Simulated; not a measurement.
BiTeBr as a Janus 2H monolayer at its r2SCAN geometry, run in a plane-wave code at 3 levels of theory. No magnetic order. The prototype was imposed, so other structures may be more stable.

The LDA input:
```yaml
crystal:
  lattice:
    - [4.2005375743, 0.0, 0.0]
    - [-2.1002687872, 3.6377722489, 0.0]
    - [0.0, 0.0, 31.0286717608]
  atoms:
    - { symbol: Bi, position: [0.3333333333, 0.6666666667, 0.2917932259] }
    - { symbol: Te, position: [0.6666666667, 0.3333333333, 0.3510240669] }
    - { symbol: Br, position: [0.6666666667, 0.3333333333, 0.2273456394] }
  periodic: [true, true, false]
kpoints:
  mp_grid: { grid: [12, 12, 1] }
  band_path:
    path:
      - [0.0, 0.0, 0.0]
      - [0.5, 0.0, 0.0]
      - [0.3333333333, 0.3333333333, 0.0]
      - [0.0, 0.1666666667, 0.0]
    npoints: 1
hamiltonian:
  xc: lda
scf:
  occupations: { method: fixed }
  n_extra_bands: 4
output:
  forces: true
  stress: true
  eigenvalues: true
  write_density: true
  write_potential: true
  elf: true
  volumetric_format: npy
```

Main results, then, where recorded, the levels near the gap in eV from the Fermi energy (columns number the bands from 0), one row a point of the path (Γ, M, K, Γ–M (0.33)):
```
Crystal: 3 atoms, lattice volume = 474.137 Å³
Symmetry: 6 space group operations
Space group: P3m1 (ITA 156)
```
```
Basis set: ecut = 420 eV, 9121 PW (Γ)
k-points: 19 of 144 (time reversal used)
SCF 1 converged in 9 iterations: F = -21607.676664 eV  dr2 = 1.91e-8
Free energy (F): -21607.676664 eV
Fermi energy:    -6.446357 eV
--- Forces (eV/Å), atoms counted from 1 ---
  atom   1  Bi      0.00000      0.00000    -0.02787
  atom   2  Te      0.00000      0.00000    -0.30655
  atom   3  Br      0.00000      0.00000      0.33517
--- 2D stress c σ (N/m, compression-positive) ---
       -1.672266       0.000000       0.000000
        0.000000      -1.672266       0.000000
        0.000000       0.000000       0.000000
  P = ½ c Tr σ = -1.6723 N/m
```
```tsv
band_16	band_17	band_18	band_19	band_20	band_21
-0.705	0.000	0.000	2.150	2.452	2.452
-1.221	-0.720	-0.545	1.957	2.744	3.187
-1.739	-0.658	-0.477	1.772	3.743	3.762
-0.875	-0.267	-0.198	2.013	2.814	3.101
```

LDA gives an indirect gap of 1.77 eV, from Γ to K; the least direct gap is 2.15 eV at Γ.

Problem. Another run on the same cell gave
```
Basis set: ecut = 420 eV, 9121 PW (Γ)
k-points: 19 of 144 (time reversal used)
SCF 1 converged in 10 iterations: F = -22205.585246 eV  dr2 = 7.69e-9
Free energy (F): -22205.585246 eV
Fermi energy:    -5.887564 eV
--- Forces (eV/Å), atoms counted from 1 ---
  atom   1  Bi      0.00000      0.00000    -0.19973
  atom   2  Te      0.00000      0.00000      0.29456
  atom   3  Br      0.00000      0.00000    -0.09483
--- 2D stress c σ (N/m, compression-positive) ---
        0.694372       0.000000       0.000000
        0.000000       0.694372       0.000000
        0.000000       0.000000       0.000000
  P = ½ c Tr σ = 0.6944 N/m
```
```tsv
band_32	band_33	band_34	band_35	band_36	band_37	band_38	band_39	band_40	band_41	band_42	band_43
-1.199	-1.199	-0.464	-0.464	0.000	0.000	0.848	0.848	2.562	2.562	2.871	2.871
-1.525	-1.525	-1.072	-1.072	-0.794	-0.794	1.468	1.468	2.389	2.389	3.255	3.255
-2.159	-1.879	-1.293	-0.802	-0.765	-0.721	1.174	1.740	2.513	3.673	3.844	4.061
-1.274	-1.173	-0.796	-0.684	-0.358	-0.344	1.181	1.385	2.528	2.772	3.274	3.321
```
Which level of theory and mesh gave it?

Solution. It is PBE+SOC, with spin-orbit coupling since the bands come doubled, on 12×12×1; the blocks that differ from the first input, but for the band path:
```yaml
hamiltonian:
  xc: pbe
scf:
  occupations: { method: fixed }
  n_extra_bands: 8
magnetization:
  noncollinear: true
  spin_orbit: true
```
PBE+SOC gives a direct gap of 0.85 eV at Γ. With the atoms held, the mean in-plane stress is +0.69 N/m (compression positive).

HSE06. Against the first input these blocks differ (the band path and keys that only write files left aside):
```yaml
kpoints:
  mp_grid: { grid: [6, 6, 1] }
hamiltonian:
  xc: hse06
```

```
Basis set: ecut = 420 eV, 9121 PW (Γ)
k-points: 7 of 36 (time reversal used)
SCF 1 stopped early in 5 iterations: F = -22160.825711 eV  dr2 = 1.01e-4
Exchange kernel: α = 0.2500, screened, ω = 0.2079 Å⁻¹, Wigner–Seitz truncation, v(0) = 1046.8599 eV·Å³, q-mesh 6×6×1
SCF 2 stopped early in 7 iterations: F = -22170.767665 eV  dr2 = 1.31e-6
hybrid outer 1: dexx = +8.680e-3 eV, tail = 6.38e-5 eV
SCF 3 converged in 6 iterations: F = -22170.767731 eV  dr2 = 1.75e-9
hybrid outer 2: dexx = +5.331e-7 eV, tail = 1.50e-8 eV, Δε = 1.80e-3 eV, ΔF = 6.51e-3 eV/Å
Free energy (F): -22170.767731 eV
Fermi energy:    -6.786282 eV
--- Forces (eV/Å), atoms counted from 1 ---
  atom   1  Bi      0.00000      0.00000      0.04689
  atom   2  Te      0.00000      0.00000    -0.16064
  atom   3  Br      0.00000      0.00000      0.11378
--- 2D stress c σ (N/m, compression-positive) ---
       -0.306555       0.000000       0.000000
        0.000000      -0.306555       0.000000
        0.000000       0.000000       0.000000
  P = ½ c Tr σ = -0.3066 N/m
```
```tsv
band_16	band_17	band_18	band_19	band_20	band_21
-0.658	0.000	0.000	2.979	3.135	3.135
-1.322	-0.851	-0.641	2.619	3.503	3.958
-1.963	-0.676	-0.603	2.421	4.581	4.654
-0.987	-0.312	-0.147	2.697	3.536	3.947
```

The HSE06 gap is indirect, 2.42 eV (Γ to K), below the direct gap of 2.84 eV at Γ–M (0.33 of the way from Γ). The mean stress, -0.3 N/m, is small, and the program warns that its thresholds are loose for a hybrid's stress.

Small level splittings and stresses of the hybrids carry the error of their coarser meshes.

Totals of different functionals, or with and without spin-orbit coupling, can't be compared.

Only the levels marked +SOC include spin-orbit coupling.

For some runs the program warns that the potential is rough where the density is thin, which bears on empty states near the vacuum.

Time and hardware: 6 timed runs behind this (inputs of 3 atoms) needed 9.6 s to 3.9 min of wall time each (median 41 s), on 4 threads of Arm Neoverse V2. For example: LDA single point, 9.6 s; PBE band structure, 13 s; r2SCAN relaxation, 31 s; PBE relaxation, 51 s; HSE06 single point, 3.9 min. Launch command: `dft run input.yaml --threads 4 --pin off --max-ram 5529MiB --backend cpu --events-out ev --progress --plain --runs-dir out`. This isn't a like-for-like benchmark. The hosts were shared, so the times are rough. The program was a development build.
